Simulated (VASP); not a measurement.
# TePt (P-6m2) in VASP: a series of runs

Runs on TePt. Level: PBE+U. Tasks: single point.

All numbers are computed with VASP 6.6.1; they aren't measurements. Logs are shortened: lines on timing, memory, paths and dates and some standing lists are left out, and cuts for length are marked.

### 1 The crystal as given

Symmetry: P-6m2, No. 187, hexagonal system. The conventional cell has a = 3.955 Å, b = 3.955 Å, c = 3.860 Å, α = 90.00°, β = 90.00°, γ = 120.00°. Around Pt (site symmetry -6m2) lie 6 Te at 2.99 Å. Te (site symmetry -6m2) has 6 Pt at 2.99 Å as nearest neighbours.

Measurements of this composition are mostly on another form, of space group No. 166.

### 2 Single point, PBE+U, collinear spin, ferromagnetic start

The input, INCAR:

```
ALGO = Fast
EDIFF = 1E-6
ENCUT = 520
GGA = PE
ISIF = 2
ISMEAR = 0
ISPIN = 2
LASPH = T
LCHARG = T
LDAU = T
LDAUJ = 0 0
LDAUL = 2 -1
LDAUPRINT = 1
LDAUTYPE = 2
LDAUU = 7 0
LELF = T
LMAXMIX = 4
LORBIT = 11
LREAL = F
LVHAR = T
LWAVE = F
MAGMOM = 0.5 0
NBANDS = 19
NELM = 60
PREC = Accurate
SIGMA = 0.05
```

The input, KPOINTS:

```
k-points
0
Gamma
  6 6 5
```

The input, POSCAR:

```
TePt
1.0
    3.9548758500      0.0000000000      0.0000000000
   -1.9774379300      3.4250229600      0.0000000000
    0.0000000000      0.0000000000      3.8597628900
Pt Te
1 1
Direct
    0.0000000000      0.0000000000      0.0000000000
    0.6666666667      0.3333333333      0.5000000000
```

Potentials or basis: VASP PAW PBE potentials, release 64 (Pt, Te).

Run with:

```
$ cat potpaw_PBE.64/Pt/POTCAR potpaw_PBE.64/Te/POTCAR > POTCAR
$ mpirun -np 1 vasp_std > vasp.out
```

OUTCAR:

```text
EDIFF = 1E-6
   ENCUT = 520
   GGA = PE
   ISIF = 2
   ISMEAR = 0
   ISPIN = 2
   LASPH = T
   LORBIT = 11
   LREAL = F
   NELM = 60
   PREC = Accurate

 ion  position               nearest neighbor table
   1  0.000  0.000  0.000-   2 2.99   2 2.99   2 2.99   2 2.99   2 2.99   2 2.99
   2  0.667  0.333  0.500-   1 2.99   1 2.99   1 2.99   1 2.99   1 2.99   1 2.99

  LATTYP: Found a hexagonal cell.
 ALAT       =     3.9548758500
 C/A-ratio  =     0.9759504562

  Lattice vectors:

 A1 = (   3.9548758500,   0.0000000000,   0.0000000000)
 A2 = (  -1.9774379300,   3.4250229600,   0.0000000000)
 A3 = (   0.0000000000,   0.0000000000,   3.8597628900)

Analysis of symmetry for initial positions (statically):
=====================================================================
 Subroutine PRICEL returns:
 Original cell was already a primitive cell.

 Routine SETGRP: Setting up the symmetry group for a
 hexagonal supercell.

 Subroutine GETGRP returns: Found 12 space group operations
 (whereof 12 operations were pure point group operations)
 out of a pool of 24 trial point group operations.

The static configuration has the point symmetry D_3h.

Analysis of symmetry for dynamics (positions and initial velocities):
=====================================================================
 Subroutine PRICEL returns:
 Original cell was already a primitive cell.

 Routine SETGRP: Setting up the symmetry group for a
 hexagonal supercell.

 Subroutine GETGRP returns: Found 12 space group operations
 (whereof 12 operations were pure point group operations)
 out of a pool of 24 trial point group operations.

The dynamic configuration has the point symmetry D_3h.

Analysis of structural, dynamic, and magnetic symmetry:
=====================================================================
 Subroutine PRICEL returns:
 Original cell was already a primitive cell.

 Routine SETGRP: Setting up the symmetry group for a
 hexagonal supercell.

 Subroutine GETGRP returns: Found 12 space group operations
 (whereof 12 operations were pure point group operations)
 out of a pool of 24 trial point group operations.

The overall configuration has the point symmetry D_3h.

 Subroutine INISYM returns: Found 12 space group operations
 (whereof 12 operations are pure point group operations),
 and found     1 'primitive' translations

----------------------------------------------------------------------------------------

                                     Primitive cell

  volume of cell :      52.2826

  direct lattice vectors                    reciprocal lattice vectors
     3.954875850  0.000000000  0.000000000     0.252852438  0.145984423  0.000000000
    -1.977437930  3.425022960  0.000000000     0.000000000  0.291968846  0.000000000
     0.000000000  0.000000000  3.859762890     0.000000000  0.000000000  0.259083272

  length of vectors
     3.954875850  3.954875857  3.859762890     0.291968846  0.291968846  0.259083272

  position of ions in fractional coordinates (direct lattice)
     0.000000000  0.000000000  0.000000000
     0.666666667  0.333333333  0.500000000

  ion indices of the primitive-cell ions
   primitive index   ion index
                 1           1
                 2           2

----------------------------------------------------------------------------------------

 KPOINTS: k-points

Automatic generation of k-mesh.
 Grid dimensions read from file:
 generate k-points for:    6    6    5

[... 69 lines left out ...]
   PSTRESS=    0.0 pullay stress
   NELECT =      16.0000    total number of electrons
   NUPDOWN=      -1.0000    fix difference up-down
   EMIN   =  10.00;   EMAX   =-10.00  energy-range for DOS
   EFERMI =   0.00;   METHOD = LEGACY
   ISMEAR =     0;   SIGMA  =   0.05  broadening in eV -4-tet -1-fermi 0-gaus
   EFERMI_NEDOS =   21; number of points for ismear=-14 and -15
   IALGO  =     68    algorithm
   IMIX   =      4    mixing-type and parameters
     AMIX     =   0.40;   BMIX     =  1.00
     AMIX_MAG =   1.60;   BMIX_MAG =  1.00
  volume/ion in A,a.u.               =      26.14       176.41
  Fermi-wavevector in a.u.,A,eV,Ry     =   1.103221  2.084785 16.559603  1.217096
  Thomas-Fermi vector in A             =   2.239676
   LORBIT       =     11    0 simple, 1 ext, 2 COOP (PROOUT), +10 PAW based schemes
 LDA+U is selected, type is set to LDAUTYPE =  2
   angular momentum for each species LDAUL =     2   -1
   U (eV)           for each species LDAUU =   7.0  0.0
   J (eV)           for each species LDAUJ =   0.0  0.0
   GGA     = PE    functional components
   LHFCALC =     F    Hartree Fock is set to
   AEXX    =    0.0000 exact exchange contribution
   IVDW    =     0    specifies the selected vdW correction
   LEPSILON=     F    determine dielectric tensor
   LRPA    =     F    only Hartree local field effects (RPA)
 spin polarized calculation
 RMM-DIIS sequential band-by-band and
 Gauss-broadening in eV      SIGMA  =   0.05
  energy-cutoff  :      520.00
  volume of cell :       52.28
 maximum number of plane-waves:      1430
 NGX is ok and might be reduce to    30
   NGX = 15   NGY = 15   NGZ = 15

atom =   1  type =  1  l = 2

 onsite density matrix

spin component  1

  0.9300 -0.0000  0.0000  0.0000  0.0000
 -0.0000  0.8401  0.0000 -0.0000  0.0000
  0.0000  0.0000  0.9558  0.0000  0.0000
  0.0000 -0.0000  0.0000  0.8401  0.0000
  0.0000  0.0000  0.0000  0.0000  0.9300

spin component  2

  0.9282 -0.0000  0.0000  0.0000  0.0000
 -0.0000  0.8332  0.0000 -0.0000  0.0000
  0.0000  0.0000  0.9556  0.0000  0.0000
  0.0000 -0.0000  0.0000  0.8332  0.0000
  0.0000  0.0000  0.0000  0.0000  0.9282

 occupancies and eigenvectors

  o =  0.8332  v =  0.0000  0.0000  0.0000  0.0000  0.0000  0.0000 -0.3787  0.0000 -0.9255 -0.0000      0.0000  0.0000  0.0000  0.0000  0.0000  0.0000  0.0000  0.0000  0.0000  0.0000
  o =  0.8332  v =  0.0000  0.0000  0.0000  0.0000  0.0000 -0.0000 -0.9255  0.0000  0.3787 -0.0000      0.0000  0.0000  0.0000  0.0000  0.0000  0.0000  0.0000  0.0000  0.0000  0.0000
  o =  0.8401  v =  0.0000 -0.3787  0.0000 -0.9255  0.0000  0.0000  0.0000  0.0000  0.0000  0.0000      0.0000  0.0000  0.0000  0.0000  0.0000  0.0000  0.0000  0.0000  0.0000  0.0000
  o =  0.8401  v = -0.0000 -0.9255  0.0000  0.3787  0.0000  0.0000  0.0000  0.0000  0.0000  0.0000      0.0000  0.0000  0.0000  0.0000  0.0000  0.0000  0.0000  0.0000  0.0000  0.0000
  o =  0.9282  v =  0.0000  0.0000  0.0000  0.0000  0.0000  0.0137 -0.0000 -0.0000 -0.0000  0.9999      0.0000  0.0000  0.0000  0.0000  0.0000  0.0000  0.0000  0.0000  0.0000  0.0000
  o =  0.9282  v =  0.0000  0.0000  0.0000  0.0000  0.0000  0.9999 -0.0000 -0.0000  0.0000 -0.0137      0.0000  0.0000  0.0000  0.0000  0.0000  0.0000  0.0000  0.0000  0.0000  0.0000
  o =  0.9300  v =  0.0497  0.0000 -0.0000  0.0000  0.9988  0.0000  0.0000  0.0000  0.0000  0.0000      0.0000  0.0000  0.0000  0.0000  0.0000  0.0000  0.0000  0.0000  0.0000  0.0000
  o =  0.9300  v =  0.9988 -0.0000 -0.0000  0.0000 -0.0497  0.0000  0.0000  0.0000  0.0000  0.0000      0.0000  0.0000  0.0000  0.0000  0.0000  0.0000  0.0000  0.0000  0.0000  0.0000
  o =  0.9556  v =  0.0000  0.0000  0.0000  0.0000  0.0000 -0.0000 -0.0000 -1.0000 -0.0000 -0.0000      0.0000  0.0000  0.0000  0.0000  0.0000  0.0000  0.0000  0.0000  0.0000  0.0000
  o =  0.9558  v = -0.0000 -0.0000 -1.0000 -0.0000 -0.0000  0.0000  0.0000  0.0000  0.0000  0.0000      0.0000  0.0000  0.0000  0.0000  0.0000  0.0000  0.0000  0.0000  0.0000  0.0000

 number of electron      16.0000002 magnetization       0.0408173

 Free energy of the ion-electron system (eV)
  ---------------------------------------------------
  ext. energy  EPLUGINS =         0.00000000
  ---------------------------------------------------
  free energy    TOTEN  =        -4.47584988 eV

  energy without entropy =       -4.47263998  energy(sigma->0) =       -4.47424493

 E-fermi :   6.0710     XC(G=0): -10.1937

 val. band max:        6.0467373223   @ k =   0.1667   0.1667   0.2000
 cond. band min:       6.0742487778   @ k =   0.1667   0.0000   0.4000
 fundamental gap:      0.0275114555
 Fermi energy:         6.0710399536

 spin component 1

 k-point     1 :       0.0000    0.0000    0.0000
  band No.  band energies     occupation
      1      -6.1918      1.00000
      2       1.7831      1.00000
      3       2.0432      1.00000
      4       2.0432      1.00000
      5       3.3110      1.00000
      6       3.3110      1.00000
[... 438 lines left out ...]
      5       2.8227      1.00000
      6       3.3636      1.00000
[... 11 lines left out ...]
     18      21.9956      0.00000
     19      23.7929      0.00000
 Fermi energy:         6.0710399536

 spin component 2

 k-point     1 :       0.0000    0.0000    0.0000
  band No.  band energies     occupation
      1      -6.1763      1.00000
      2       1.7893      1.00000
      3       2.0622      1.00000
      4       2.0622      1.00000
      5       3.3713      1.00000
      6       3.3713      1.00000
[... 439 lines left out ...]
      6       3.3749      1.00000
[... 11 lines left out ...]
     18      22.0091      0.00000
     19      23.7380      0.00000

------------------------ aborting loop because EDIFF is reached ----------------------------------------

  FORCE on cell =-STRESS in cart. coord.  units (eV):
  Direction    XX          YY          ZZ          XY          YZ          ZX
  --------------------------------------------------------------------------------------
  -------------------------------------------------------------------------------------
  Total       -3.8037782     -3.8037782     -5.6057790      0.0000000     -0.0000000      0.0000000
  in kB     -116.5651690   -116.5651693   -171.7867183      0.0000002     -0.0000000      0.0000000
  external PRESSURE =    -134.9723522 kB  Pullay stress =       0.0000000 kB

 VOLUME and BASIS-vectors are now :
 -----------------------------------------------------------------------------
  energy-cutoff  :      520.00
  volume of cell :       52.28
      direct lattice vectors                 reciprocal lattice vectors
     3.954875850  0.000000000  0.000000000     0.252852438  0.145984423  0.000000000
    -1.977437930  3.425022960  0.000000000     0.000000000  0.291968846  0.000000000
     0.000000000  0.000000000  3.859762890     0.000000000  0.000000000  0.259083272

 POSITION                                       TOTAL-FORCE (eV/Angst)
 -----------------------------------------------------------------------------------
      0.00000      0.00000      0.00000        -0.000000      0.000000      0.000000
      1.97744      1.14167      1.92988         0.000000     -0.000000      0.000000
 -----------------------------------------------------------------------------------
    total drift:                               -0.000000      0.000000      0.000000

  FREE ENERGIE OF THE ION-ELECTRON SYSTEM (eV)
  ---------------------------------------------------
  free  energy   TOTEN  =        -4.4758498772 eV

  energy  without entropy=       -4.4726399803  energy(sigma->0) =       -4.47424493

 total charge

# of ion       s       p       d       tot
------------------------------------------
    1        0.436   0.221   8.905   9.562
    2        1.429   1.670   0.045   3.145
--------------------------------------------------
tot          1.865   1.892   8.950  12.707

 magnetization (x)

# of ion       s       p       d       tot
------------------------------------------
    1        0.000   0.001   0.017   0.018
    2        0.001   0.013   0.000   0.014
--------------------------------------------------
tot          0.001   0.014   0.017   0.032
```

Wall time 42 s (1 thread of Intel Xeon Platinum 8488C (Sapphire Rapids), shared host); peak memory 0.2 GiB.

What came out:

| Item | Value |
| --- | --- |
| Free energy | -4.4758 eV |
| Pressure | -13.5 GPa |
| Band gap on the k mesh | none (metal or under the smearing width) |
| Net moment | 0.04 μB per cell |
| Valence electrons inside the program's atomic spheres | Pt 9.56; Te 3.15 |

Eigenvalues of the final occupation matrices:
```
    site  spin  trace               eigenvalues
site 1 d     1   4.50  0.84 0.84 0.93 0.93 0.96
site 1 d     2   4.48  0.83 0.83 0.93 0.93 0.96
```

Caveat: the U is typed as a test and isn't derived for this compound. Spin-orbit coupling is left out, which matters for the levels of Pt, Te.

### 3 Single point, PBE+U, collinear spin, zero start

The input, INCAR:

```
SYSTEM = TePt
  ALGO = Normal
  EDIFF = 1E-7
  ENCUT = 520
  GGA = PE
  ISIF = 2
  ISMEAR = 0
  ISPIN = 2
  LASPH = .TRUE.
  LCHARG = .FALSE.
  LDAU = .TRUE.
  LDAUJ = 0 0
  LDAUL = 2 -1
  LDAUPRINT = 1
  LDAUTYPE = 2
  LDAUU = 7 0
  LMAXMIX = 4
  LORBIT = 11
  LREAL = .FALSE.
  LWAVE = .FALSE.
  MAGMOM = 0 0
  NBANDS = 19
  NELM = 60
  PREC = Accurate
  SIGMA = 0.05
```

The input, KPOINTS:

```
k-points
0
G
  6 6 5
  0 0 0
```

POSCAR is that of step 2.

Potentials or basis: VASP PAW PBE potentials, release 64 (Pt, Te).

Run with:

```
$ cat potpaw_PBE.64/Pt/POTCAR potpaw_PBE.64/Te/POTCAR > POTCAR
$ mpirun -np 1 vasp_std > vasp.out
```

Wall time 40 s (1 thread of Intel Xeon Platinum 8488C (Sapphire Rapids), shared host); peak memory 0.2 GiB.

Results (log left out):

| Quantity | Value |
| --- | --- |
| Free energy | -4.4759 eV |
| Pressure | -13.5 GPa |
| Band gap on the k mesh | none (metal or under the smearing width) |
| Net moment | 0.00 μB per cell |
| Valence electrons inside the program's atomic spheres | Pt 9.56; Te 3.15 |

Stress tensor (GPa, compression positive):
```
-11.66   0.00   0.00
  0.00 -11.66   0.00
  0.00   0.00 -17.18
```

Levels at points of the mesh, in eV from the Fermi level:
Spin up:
| k point | band 4 | band 5 | band 6 | band 7 | band 8 | band 9 | band 10 | band 11 | band 12 | band 13 |
| --- | --- | --- | --- | --- | --- | --- | --- | --- | --- | --- |
| (0.00, 0.00, 0.00) | -4.02 | -2.73 | -2.73 | -1.03 | 0.90 | 0.90 | 1.24 | 6.38 | 7.03 | 7.03 |
| (0.50, 0.00, 0.00) | -3.87 | -3.09 | -2.82 | -2.51 | -1.13 | 1.57 | 3.06 | 6.07 | 7.74 | 8.11 |
Spin down:
| k point | band 6 | band 7 | band 8 | band 9 | band 10 | band 11 |
| --- | --- | --- | --- | --- | --- | --- |
| (0.00, 0.00, 0.00) | -2.73 | -1.03 | 0.90 | 0.90 | 1.24 | 6.38 |
| (0.50, 0.00, 0.00) | -2.82 | -2.51 | -1.13 | 1.57 | 3.06 | 6.07 |

Eigenvalues of the final occupation matrices:
```tsv
site	spin	trace	eigenvalues
site 1 d	1	4.49	0.84 0.84 0.93 0.93 0.96
site 1 d	2	4.49	0.84 0.84 0.93 0.93 0.96
```

Caveat: the U is typed as a test and isn't derived for this compound. The run has no spin-orbit coupling, so splittings on Pt, Te are missing.

### 4 The reference run

An earlier run on the cell as given: functional PBE; potentials or basis VASP PAW PBE potentials, release 64 (Pt, Te); cutoff 520 eV; k mesh 8 × 8 × 7; occupations fermi-dirac, width 0.05 eV; no spin polarisation.

- Pressure: -11.7 GPa
- Band gap on the k mesh: none (metal or under the smearing width)

### 5 Overview

| level | spin | U | k mesh | smearing | gap on the mesh (eV) | pressure (GPa) | moment (μB) |
| --- | --- | --- | --- | --- | --- | --- | --- |
| PBE+U | collinear, ferromagnetic start | Pt d U = 7 eV | 6 × 6 × 5 | gaussian 0.05 eV | none | -13.5 | 0.04 |
| PBE+U | collinear, zero start | Pt d U = 7 eV | 6 × 6 × 5 | gaussian 0.05 eV | none | -13.5 | 0.00 |
| PBE | off | - | 8 × 8 × 7 | fermi-dirac 0.05 eV | none | -11.7 | - |

Alike in all rows: task single point; potentials or basis VASP PAW PBE potentials, release 64 (Pt, Te); cell as given; cutoff (eV) 520.

Every run on the cell as given and a fine mesh finds a metal. The pressure there spans -13.5 GPa (PBE+U) to -11.7 GPa (PBE); a positive pressure means that this level wants a larger cell, a negative one a smaller.

Caveats: the U is typed as a test and isn't derived for this compound (some runs).

Absolute energies hang on the potentials; compare differences alone.
